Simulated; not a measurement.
A plane-wave DFT run (scalar-relativistic PAW potentials unless the input names others): input and command.

```yaml
crystal:
  lattice:
    - [-5.608067, -5.606597, 0.001618]
    - [-0.001288, 5.606266, 5.608603]
    - [-5.591275, 5.591255, -5.592466]
  atoms:
    - { symbol: Si, position: [0.6657830566, 0.333901409, 0.3309083299] }
    - { symbol: Si, position: [0.1670878959, 0.3339883664, 0.3286144173] }
    - { symbol: Si, position: [0.494987785, 0.4965874427, 0.0029720015] }
    - { symbol: Si, position: [0.0038275172, 0.5017136897, 0.0068437114] }
    - { symbol: Si, position: [0.1664293989, 0.8328948617, 0.330814939] }
    - { symbol: Si, position: [0.3356617055, 0.171945258, 0.9175609224] }
    - { symbol: Si, position: [0.6651733686, 0.3335247639, 0.5766160109] }
    - { symbol: Si, position: [0.4966962732, 0.4943988718, 0.248120821] }
    - { symbol: Si, position: [0.9997860426, 0.4998301005, 0.2518917176] }
    - { symbol: Si, position: [0.3301929396, 0.6617997939, 0.9242516717] }
    - { symbol: Si, position: [0.4966488527, 0.0027265665, 0.2528220951] }
    - { symbol: Si, position: [0.0048158517, 0.0022311262, 0.2525575107] }
    - { symbol: Ge, position: [0.4939460134, 0.9989361196, 0.0030948319] }
    - { symbol: Ge, position: [0.0047614145, 0.0025007988, 0.0021736358] }
    - { symbol: Ge, position: [0.8310829879, 0.171208483, 0.6641577711] }
    - { symbol: Ge, position: [0.337983319, 0.1698149706, 0.6672333258] }
    - { symbol: Ge, position: [0.8305463782, 0.6603731634, 0.6662381948] }
    - { symbol: Ge, position: [0.3314761136, 0.6649637999, 0.6735182705] }
    - { symbol: Ge, position: [0.6650201391, 0.8322757349, 0.3282420087] }
    - { symbol: Ge, position: [0.8345417604, 0.1722016322, 0.9199698249] }
    - { symbol: Ge, position: [0.167359608, 0.3342621474, 0.5784448941] }
    - { symbol: Ge, position: [0.8307164416, 0.6602656936, 0.9218889961] }
    - { symbol: Ge, position: [0.6650313835, 0.8323445567, 0.5840535498] }
    - { symbol: Ge, position: [0.1670052724, 0.8329038482, 0.5811028062] }
basis:
  ecutwfc: 420
kpoints:
  mp_grid: { grid: [5, 5, 4] }
hamiltonian:
  xc: pbe
scf:
  occupations: { method: gaussian, width: 0.02 }
  convergence: { dr2_threshold: 1.0e-14 }
  max_iter: 75
output:
  forces: true
  eigenvalues: true
  stress: true
```

```bash
dft run input.yaml --threads 4 --pin off --max-ram 9216MiB --backend cpu --events-out ev --progress --plain --runs-dir out
```

Abridged log:
```
Pseudopotentials: kind: paw
Pseudopotential: Si, paw, valence charge 4, recommended cutoff 420 eV (normal)
Pseudopotential: Ge, paw, valence charge 14, recommended cutoff 420 eV (normal)
Functional definition: PBE
Crystal: 24 atoms, lattice volume = 527.603 Å³
Basis set: ecut = 420 eV, 10249 PW (Γ), exchange–correlation on 108×108×144 points (8 copies of the dense FFT grid, shifted against one another)
Bands: 132, of which v1, the nominal top of the filled ones, is band 108 counted from 1 (107 counted from 0)
Symmetry: 1 space group operations
Space group: P1 (ITA 1), of the structure as read, at distance tolerance 8.1e-5 Å
k-points: 51 of 100 (time reversal used)
Initial density: superposition of atomic densities (neutral atoms: chi_scale 0, normalization atom), corrected by the library's trained network
Initial wavefunctions: pseudopotential atomic-orbital guess
Functional: x = pbe(κ = 0.804, μ = 0.21951497), c = pbe(β = 0.06672455)
SCF iter   1: F=—  HF=-59169.085279 eV  |F-HF|=—  |Δ(HF+E_count)|=         —  Δρ=1.43e-3  dr2=1.66e-2  ethr=1.77e-3  ⟨swp⟩=6.2  Hψ=26063  notcnv=0  defer=79
SCF iter   2: F=—  HF=-59169.079930 eV  |F-HF|=—  |Δ(HF+E_count)|=   5.35e-3  Δρ=9.23e-4  dr2=5.16e-3  ethr=7.69e-6  ⟨swp⟩=2.0  Hψ=13329  notcnv=0  defer=646
SCF iter   3: F=—  HF=-59169.079557 eV  |F-HF|=—  |Δ(HF+E_count)|=   3.73e-4  Δρ=4.06e-4  dr2=1.18e-3  ethr=2.39e-6  ⟨swp⟩=2.0  Hψ=11311  notcnv=0  defer=290
automatic band count: iteration 3 solves 125 bands in place of 132: the levels show a gap, and the empty bands left out lie too high to hold charge; the band table lists the bands solved (type scf.n_extra_bands for more)
SCF iter   4: F=—  HF=-59169.079664 eV  |F-HF|=—  |Δ(HF+E_count)|=   1.08e-4  Δρ=1.37e-4  dr2=1.39e-4  ethr=5.47e-7  ⟨swp⟩=2.0  Hψ=7186  notcnv=0  defer=290
SCF iter   5: F=—  HF=-59169.079721 eV  |F-HF|=—  |Δ(HF+E_count)|=   5.66e-5  Δρ=4.03e-5  dr2=1.03e-5  ethr=6.45e-8  ⟨swp⟩=2.0  Hψ=11311  notcnv=0  defer=290
SCF iter   6: F=—  HF=-59169.079729 eV  |F-HF|=—  |Δ(HF+E_count)|=   8.39e-6  Δρ=2.06e-5  dr2=1.64e-6  ethr=4.75e-9  ⟨swp⟩=2.0  Hψ=11311  notcnv=0  defer=290
SCF iter   7: F=—  HF=-59169.079729 eV  |F-HF|=—  |Δ(HF+E_count)|=   8.67e-7  Δρ=6.81e-6  dr2=1.76e-7  ethr=7.60e-10  ⟨swp⟩=2.0  Hψ=11311  notcnv=0  defer=290
SCF iter   8: F=—  HF=-59169.079729 eV  |F-HF|=—  |Δ(HF+E_count)|=   2.18e-7  Δρ=1.39e-6  dr2=9.95e-9  ethr=8.17e-11  ⟨swp⟩=2.0  Hψ=11311  notcnv=0  defer=290
SCF iter   9: F=—  HF=-59169.079729 eV  |F-HF|=—  |Δ(HF+E_count)|=   1.81e-8  Δρ=3.54e-7  dr2=8.43e-10  ethr=4.60e-12  ⟨swp⟩=2.0  Hψ=11295  notcnv=0  defer=290
SCF iter  10: F=—  HF=-59169.079729 eV  |F-HF|=—  |Δ(HF+E_count)|=  8.59e-10  Δρ=1.67e-7  dr2=1.75e-10  ethr=3.90e-13 (applied; sched 1.00e-12)  ⟨swp⟩=2.0  Hψ=11311  notcnv=0  defer=566
SCF iter  11: F=—  HF=-59169.079729 eV  |F-HF|=—  |Δ(HF+E_count)|=  2.18e-11  Δρ=8.58e-8  dr2=4.72e-11  ethr=8.11e-14 (applied; sched 1.00e-12)  ⟨swp⟩=2.0  Hψ=11311  notcnv=0  defer=572
SCF iter  12: F=—  HF=-59169.079729 eV  |F-HF|=—  |Δ(HF+E_count)|=  3.64e-11  Δρ=2.66e-8  dr2=7.01e-12  ethr=2.19e-14 (applied; sched 1.00e-12)  ⟨swp⟩=2.0  Hψ=11311  notcnv=0  defer=572
SCF iter  13: F=—  HF=-59169.079729 eV  |F-HF|=—  |Δ(HF+E_count)|=  1.46e-11  Δρ=5.93e-9  dr2=3.06e-13  ethr=3.25e-15 (applied; sched 1.00e-12)  ⟨swp⟩=3.0  Hψ=11311  notcnv=0  defer=572
SCF iter  14: F=—  HF=-59169.079729 eV  |F-HF|=—  |Δ(HF+E_count)|=    0.00e0  Δρ=1.77e-9  dr2=2.09e-14  ethr=1.42e-16 (applied; sched 1.00e-12)  ⟨swp⟩=2.0  Hψ=11311  notcnv=0  defer=572
SCF iter  15: F=-59169.079729 eV  HF=-59169.079729 eV  |F-HF|=7.28e-12  |Δ(HF+E_count)|=  1.46e-11  Δρ=9.12e-10  dr2=4.29e-15  ethr=1.00e-12  ⟨swp⟩=8.4  Hψ=22031  notcnv=0
SCF 1 converged in 15 iterations: F = -59169.079729 eV  dr2 = 4.29e-15
SCF converged after 15 iterations
Free energy (F): -59169.079729 eV
Harris-Foulkes:  -59169.079729 eV  (|F-HF|=7.28e-12)
Internal energy: -59169.079729 eV  (E = F + TS)
E sigma→0 (E₀):  -59169.079729 eV
Fermi energy:    7.404004 eV
--- Forces (eV/Å), atoms counted from 1 ---
  atom   1  Si    -0.01692430    -0.00525150    -0.01877300
  atom   2  Si    -0.02162949    -0.00179448    -0.01369003
  atom   3  Si    -0.01478561    -0.00081554    -0.02352985
  atom   4  Si    -0.01111821     0.00547909    -0.01145095
  atom   5  Si    -0.01806284    -0.00661040    -0.01747465
  atom   6  Si     0.00940061    -0.00736347     0.01516696
  atom   7  Si     0.01372901    -0.00174427     0.01353274
  atom   8  Si     0.02103263     0.00385332     0.01357249
  atom   9  Si     0.01935533     0.00671971     0.01785685
  atom  10  Si     0.02353850     0.00201832     0.01526961
  atom  11  Si     0.01386143     0.00118307     0.01364580
  atom  12  Si     0.01353646     0.00670932     0.02348624
  atom  13  Ge    -0.01709909    -0.00725008    -0.01546491
  atom  14  Ge    -0.01619327    -0.00010745    -0.00919495
  atom  15  Ge    -0.01968922    -0.00052672    -0.01476555
  atom  16  Ge    -0.01128216     0.00570839    -0.00692749
  atom  17  Ge    -0.01237605     0.00224741    -0.01210539
  atom  18  Ge    -0.00434780     0.00546694    -0.01389106
  atom  19  Ge    -0.01158940    -0.00198484    -0.01886073
  atom  20  Ge     0.00924597    -0.00376112     0.01677567
  atom  21  Ge     0.00711520    -0.00477173     0.01233833
  atom  22  Ge     0.01968090     0.00519403     0.01461048
  atom  23  Ge     0.01633826    -0.00456369     0.00825322
  atom  24  Ge     0.00826313     0.00196573     0.01162020
--- Stress (GPa, compression-positive) ---
        0.018080      -0.082366       0.156526
       -0.082366       0.041937      -0.082780
        0.156526      -0.082780       0.011930
  P = ⅓ Tr σ = 0.0240 GPa (0.240 kbar)
```

One setting here is needlessly strict: a threshold far tighter than needed (scf.convergence.dr2_threshold: not typed → 1e-14). It leaves the result as it was and can only cost iterations: the run converged in 15 SCF iterations (reference: 8) with an energy at zero smearing within 0.01 meV/atom of the reference's, pressure 0.02 GPa, largest force 0.028 eV/Å, gap on the mesh 0.49 eV. A reference run from the same start on usual settings converged with pressure 0.02 GPa, largest force 0.028 eV/Å, gap on the mesh 0.49 eV.

The run took 65 s on 4 threads of Intel(R) Xeon(R) 6975P-C (Granite Rapids) (shared host), peak memory 3.3 GiB.